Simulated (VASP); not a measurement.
**CaF2 in VASP: one cell, several levels of theory**

Aim: gap, levels, forces and stress of CaF2 built on the fluorite prototype, under +1.0 % biaxial strain in the (111) plane, free along [111] at fixed geometry. Runs: PBE, r2SCAN. The results are then set beside those of the unnamed code for the same cell.

Program: VASP 6.6.1. PAW datasets, plane waves. (Simulation; spin polarisation is off.)

### Step 1. The system as given

The cell comes from an earlier relaxation with r2SCAN in another program, then strained, with the atoms relaxed again.

The symmetry is R-3m (No. 166, trigonal); conventional cell a = 3.885 Å, c = 9.334 Å, 13.55 Å³ an atom. Near Ca stand 8 F at 2.34–2.37 Å; near F stand 4 Ca at 2.34–2.37 Å.

Structure file:

```cif
data_structure
_symmetry_space_group_name_H-M 'R-3m:H'
_symmetry_Int_Tables_number 166
_cell_length_a 3.8845
_cell_length_b 3.8845
_cell_length_c 9.3339
_cell_angle_alpha 90.000
_cell_angle_beta 90.000
_cell_angle_gamma 120.000
_cell_volume 121.98
loop_
_atom_site_label
_atom_site_type_symbol
_atom_site_symmetry_multiplicity
_atom_site_Wyckoff_symbol
_atom_site_fract_x
_atom_site_fract_y
_atom_site_fract_z
_atom_site_occupancy
Ca1 Ca 3 a 0.00000 0.00000 0.00000 1
F1 F 6 c 0.33333 0.66667 0.91748 1
```

### Step 2. Single point with PBE

Input file INCAR:

```
ENCUT = 520.000000
SIGMA = 0.020000
EDIFF = 1.00e-07
GGA = PE
PREC = Accurate
IBRION = -1
ISIF = 2
ISMEAR = -1
NBANDS = 19
NELM = 120
NSW = 0
LASPH = .TRUE.
LCHARG = .TRUE.
LELF = .TRUE.
LWAVE = .FALSE.
LREAL = .FALSE.
```

Input file KPOINTS:

```
KPOINTS created by Atomic Simulation Environment
0
Gamma
8 8 8
0 0 0
```

Input file KPOINTS_OPT:

```
special points
7
Reciprocal
0.0000000000 0.0000000000 0.0000000000 1
0.5000000000 0.0000000000 0.5000000000 1
0.6250000000 0.2500000000 0.6250000000 1
0.3750000000 0.3750000000 0.7500000000 1
0.5000000000 0.5000000000 0.5000000000 1
0.5000000000 0.2500000000 0.7500000000 1
0.0000000000 0.5000000000 0.5000000000 1
```

Input file POSCAR:

```
Ca F
 1.0000000000000000
    -0.0348777553000000    2.7119111482000000    2.7119111482000000
     2.7119111482000000   -0.0348777553000000    2.7119111482000000
     2.7119111482000000    2.7119111482000000   -0.0348777553000000
 Ca  F
   1   2
Cartesian
  0.0000000000000000  0.0000000000000000  0.0000000000000000
  1.3515929344211877  1.3515929344211874  1.3515929344211874
  4.0373516066788122  4.0373516066788122  4.0373516066788122
```

Potentials: the recommended PBE PAW datasets, 24 valence electrons in the neutral cell.

Launch:

```console
mpirun -np 1 vasp_std
```

Standard output, without the iteration lines:

```text
POSCAR found type information on POSCAR CaF
 POSCAR found :  2 types and       3 ions
 LDA part: xc-table for (Slater+PW92), standard interpolation
 POSCAR, INCAR and KPOINTS ok, starting setup
 FFT: planning ... GRIDC
 FFT: planning ... GRID_SOFT
 FFT: planning ... GRID
 WAVECAR not read
 entering main loop
 Start KPOINTS_OPT (optional k-point list driver)
k-point batch [1-7\7]
```

OSZICAR:

```text
N       E                     dE             d eps       ncg     rms          rms(c)
DAV:   1     0.213649697825E+03    0.21365E+03   -0.13486E+04  2470   0.128E+03
DAV:   2    -0.741535124872E+01   -0.22107E+03   -0.21475E+03  2931   0.348E+02
DAV:   3    -0.182343082788E+02   -0.10819E+02   -0.10771E+02  2792   0.810E+01
DAV:   4    -0.186258919686E+02   -0.39158E+00   -0.39071E+00  3829   0.122E+01
DAV:   5    -0.186292308804E+02   -0.33389E-02   -0.33388E-02  2761   0.126E+00    0.801E+00
DAV:   6    -0.173035286387E+02    0.13257E+01   -0.54969E+00  2644   0.161E+01    0.299E+00
DAV:   7    -0.173028576862E+02    0.67095E-03   -0.11677E-01  2860   0.339E+00    0.172E+00
DAV:   8    -0.173224303821E+02   -0.19573E-01   -0.40457E-02  2653   0.216E+00    0.226E-01
DAV:   9    -0.173245984457E+02   -0.21681E-02   -0.73710E-03  2899   0.644E-01    0.129E-01
DAV:  10    -0.173254640505E+02   -0.86560E-03   -0.18685E-03  2605   0.339E-01    0.252E-02
DAV:  11    -0.173254759464E+02   -0.11896E-04   -0.16071E-04  2852   0.100E-01    0.153E-02
DAV:  12    -0.173254755559E+02    0.39047E-06   -0.19959E-05  3017   0.451E-02    0.260E-03
DAV:  13    -0.173254756389E+02   -0.82944E-07   -0.33324E-06  2733   0.159E-02    0.396E-03
DAV:  14    -0.173254757505E+02   -0.11159E-06   -0.11287E-06  2677   0.769E-03    0.403E-04
DAV:  15    -0.173254757590E+02   -0.85483E-08   -0.81559E-09  1857   0.988E-04
   1 F= -.17325476E+02 E0= -.17325476E+02  d E =-.211577E-12
       N       E                     dE             ncg
DAV:   1     0.211005460776E+04   -0.58926E+04      266
DAV:   2     0.600319036892E+03   -0.15097E+04      319
DAV:   3     0.528043594661E+03   -0.72275E+02      290
DAV:   4     0.525428785667E+03   -0.26148E+01      447
DAV:   5     0.525418840870E+03   -0.99448E-02      310
DAV:   6     0.525418676202E+03   -0.16467E-03      380
DAV:   7     0.525418674021E+03   -0.21813E-05      315
DAV:   8     0.525418673953E+03   -0.67738E-07      244
```

The lines after F= are the extra pass for the points of KPOINTS_OPT, at fixed density; their E is not a total energy.

Parts of OUTCAR:

```text
k-points           NKPTS =     65   k-points in BZ     NKDIM =     65   number of bands    NBANDS=     19

   NELECT =      24.0000    total number of electrons

   dimension x,y,z NGX =    30 NGY =   30 NGZ =   30
   dimension x,y,z NGXF=    60 NGYF=   60 NGZF=   60

  energy-cutoff  :      520.00
  volume of cell :       40.66
      direct lattice vectors                 reciprocal lattice vectors
    -0.034877755  2.711911148  2.711911148    -0.180852614  0.183208854  0.183208854
     2.711911148 -0.034877755  2.711911148     0.183208854 -0.180852614  0.183208854
     2.711911148  2.711911148 -0.034877755     0.183208854  0.183208854 -0.180852614

 k-points in reciprocal lattice and weights: KPOINTS created by Atomic Simulation Env
   0.00000000  0.00000000  0.00000000       0.002
   0.12500000 -0.00000000 -0.00000000       0.012
   0.25000000 -0.00000000 -0.00000000       0.012
   0.37500000  0.00000000 -0.00000000       0.012
   0.50000000 -0.00000000 -0.00000000       0.006
   0.12500000  0.12500000 -0.00000000       0.012
   0.25000000  0.12500000 -0.00000000       0.023
   0.37500000  0.12500000 -0.00000000       0.023
[... 57 more k-points ...]

 E-fermi :  -0.4658

 k-point     1 :       0.0000    0.0000    0.0000
  band No.  band energies     occupation
      1     -36.9746      2.00000
      2     -20.8970      2.00000
      3     -20.1254      2.00000
      4     -17.9146      2.00000
      5     -17.9146      2.00000
      6     -17.9090      2.00000
      7      -3.0841      2.00000
      8      -3.0841      2.00000
      9      -3.0506      2.00000
     10      -1.2284      2.00000
     11      -1.2069      2.00000
     12      -1.2069      2.00000
     13       6.3313      0.00000
     14       8.2147      0.00000
     15       8.2147      0.00000
     16      10.2533      0.00000
     17      10.2533      0.00000
     18      10.3411      0.00000
     19      15.8681      0.00000

 k-point     2 :       0.1250   -0.0000   -0.0000
  band No.  band energies     occupation
      1     -36.9697      2.00000
      2     -20.9355      2.00000
      3     -20.1662      2.00000
      4     -17.9203      2.00000
      5     -17.9167      2.00000
      6     -17.8445      2.00000
      7      -3.0124      2.00000
      8      -2.9878      2.00000
      9      -2.9516      2.00000
     10      -1.3896      2.00000
     11      -1.2941      2.00000
     12      -1.2802      2.00000
     13       6.7297      0.00000
     14       8.2387      0.00000
     15       8.2563      0.00000
     16      10.1081      0.00000
     17      10.2094      0.00000
     18      10.2959      0.00000
     19      15.2077      0.00000

 k-point     3 :       0.2500   -0.0000   -0.0000
  band No.  band energies     occupation
      1     -36.9581      2.00000
      2     -21.0009      2.00000
      3     -20.2935      2.00000
      4     -17.9340      2.00000
      5     -17.9327      2.00000
      6     -17.6715      2.00000
      7      -2.8226      2.00000
      8      -2.8079      2.00000
      9      -2.6515      2.00000
     10      -1.7678      2.00000
     11      -1.4686      2.00000
     12      -1.4682      2.00000
     13       7.6347      0.00000
     14       8.2960      0.00000
     15       8.3535      0.00000
     16       9.8653      0.00000
     17      10.1045      0.00000
     18      10.2013      0.00000
     19      13.9555      0.00000

 k-point     4 :       0.3750    0.0000   -0.0000
  band No.  band energies     occupation
      1     -36.9464      2.00000
      2     -21.0267      2.00000
      3     -20.4608      2.00000
      4     -17.9485      2.00000
      5     -17.9476      2.00000
      6     -17.4939      2.00000
      7      -2.5957      2.00000
      8      -2.5873      2.00000
      9      -2.3600      2.00000
     10      -2.0877      2.00000
     11      -1.6951      2.00000
     12      -1.6683      2.00000
     13       8.3516      0.00000
     14       8.4396      0.00000
     15       8.4489      0.00000
     16       9.8153      0.00000
     17      10.0009      0.00000
     18      10.1100      0.00000
     19      12.9941      0.00000

 k-point     5 :       0.5000   -0.0000   -0.0000
  band No.  band energies     occupation
      1     -36.9415      2.00000
      2     -21.0211      2.00000
      3     -20.5454      2.00000
      4     -17.9550      2.00000
      5     -17.9532      2.00000
      6     -17.4196      2.00000
      7      -2.4857      2.00000
      8      -2.4560      2.00000
      9      -2.2501      2.00000
     10      -2.2006      2.00000
     11      -1.8208      2.00000
     12      -1.7706      2.00000
     13       8.3738      0.00000
     14       8.4823      0.00000
     15       8.7856      0.00000
     16       9.7732      0.00000
     17       9.9585      0.00000
     18      10.0728      0.00000
     19      12.7150      0.00000

 k-point     6 :       0.1250    0.1250   -0.0000
  band No.  band energies     occupation
      1     -36.9680      2.00000
      2     -20.9536      2.00000
      3     -20.1709      2.00000
      4     -17.9303      2.00000
      5     -17.9264      2.00000
      6     -17.8098      2.00000
      7      -3.0360      2.00000
      8      -3.0149      2.00000
      9      -2.8024      2.00000
     10      -1.6563      2.00000
     11      -1.2123      2.00000
     12      -1.1977      2.00000
     13       6.8639      0.00000
     14       8.1731      0.00000
     15       8.3345      0.00000
     16      10.0767      0.00000
     17      10.1887      0.00000
     18      10.2563      0.00000
     19      15.6177      0.00000

 k-point     7 :       0.2500    0.1250   -0.0000
  band No.  band energies     occupation
      1     -36.9585      2.00000
      2     -21.0148      2.00000
      3     -20.2616      2.00000
      4     -17.9448      2.00000
      5     -17.9270      2.00000
      6     -17.6838      2.00000
      7      -2.9184      2.00000
      8      -2.9070      2.00000
      9      -2.4732      2.00000
     10      -2.0768      2.00000
     11      -1.2959      2.00000
     12      -1.2783      2.00000
     13       7.5486      0.00000
     14       8.2131      0.00000
     15       8.4600      0.00000
     16       9.7951      0.00000
     17      10.1307      0.00000
     18      10.1883      0.00000
     19      14.6452      0.00000

[... the tables of k-points 8 to 65 left out ...]

  Total        0.6763623      0.6763623      0.6763623      0.1126045      0.1126045      0.1126045
  in kB       26.6523602     26.6523602     26.6523602      4.4372312      4.4372312      4.4372312
  external PRESSURE =      26.6523602 kB  Pullay stress =       0.0000000 kB

 POSITION                                       TOTAL-FORCE (eV/Angst)
 -----------------------------------------------------------------------------------
      0.00000      0.00000      0.00000        -0.000000      0.000000      0.000000
      1.35159      1.35159      1.35159         0.007145      0.007145      0.007145
      4.03735      4.03735      4.03735        -0.007145     -0.007145     -0.007145
 -----------------------------------------------------------------------------------
    total drift:                                0.000000      0.000000     -0.000000

  FREE ENERGIE OF THE ION-ELECTRON SYSTEM (eV)
  ---------------------------------------------------
  free  energy   TOTEN  =       -17.3254757590 eV

  energy  without entropy=      -17.3254757590  energy(sigma->0) =      -17.32547576
```

Hardware: 1 MPI rank of Intel Xeon Platinum 8488C, shared host.

The levels at the points of KPOINTS_OPT are read from vasprun.xml.

Band energies at the special points (eV, zero at the top of v, the last band that the electrons fill by count):

| point | v−1 | v | c | c+1 |
| --- | --- | --- | --- | --- |
| Γ | -0.25 | -0.25 | 7.29 | 9.17 |
| X | -0.34 | 0.00 | 8.12 | 9.52 |
| U | -0.46 | -0.10 | 8.39 | 9.72 |
| K | -0.46 | -0.10 | 8.39 | 9.72 |
| L | -0.83 | -0.83 | 9.40 | 9.40 |
| W | -0.28 | -0.09 | 8.45 | 9.75 |

PBE gives an indirect gap of 7.29 eV, from X to Γ; the least direct gap is 7.54 eV. Pressure: 2.67 GPa, and the largest force is 0.012 eV/Å, on atom 2 (F).

Axes a, b and c in the maps are those of this run's conventional cell (a, b, c = 3.885, 3.885, 9.334 Å).

Density in a lattice plane of the grid's cell (edges 3.88 and 9.33 Å, at 0.000 of the third edge), which holds Ca and F.

Ten even steps from ' ' (0.01 e/Å³) to '@' (13.98 e/Å³):
```
::..              ..
                    
                    
--..              ..
@@==              ==
--..              ..
                    
                    
                    
                    
                    
                    
                    
--..              ..
@@==              ==
--..              ..
                    
                    
::..              ..
==--              --
```
Columns run along the first of these edges and rows up along the second, over one cell in 10 and 20 even steps from the bottom left corner. Atoms in the plane (fractional): Ca at (0.00, 0.00), F at (0.00, 0.25), F at (0.00, 0.75).

ELF in the same plane.

Ten even steps from '0' (0.00) to '9' (0.81):
```
8960121069
4300242003
4310121013
9971000179
5992000299
9970000079
7610000016
1000000000
0000111000
0000000000
0000111000
1000000000
7610000016
9970000079
5992000299
9971000179
4310121013
4300242003
8960121069
4780000087
```
Columns run along the first of these edges and rows up along the second, over one cell in 10 and 20 even steps from the bottom left corner. Atoms in the plane (fractional): Ca at (0.00, 0.00), F at (0.00, 0.25), F at (0.00, 0.75).

Both are smooth fields of the valence electrons: close to the nuclei they are not physical.

Maxima of ELF outside the ion cores: 0.83 in the shell around F, 0.6 Å from F.

(Continued in part 2 of 2.)

Wall times with 3 atoms in the input: PBE single point, 72 s; r2SCAN single point, 3.5 min. They ran on one MPI rank of Intel Xeon Platinum 8488C. This isn't a like-for-like benchmark. The machines were shared, so the times are rough.
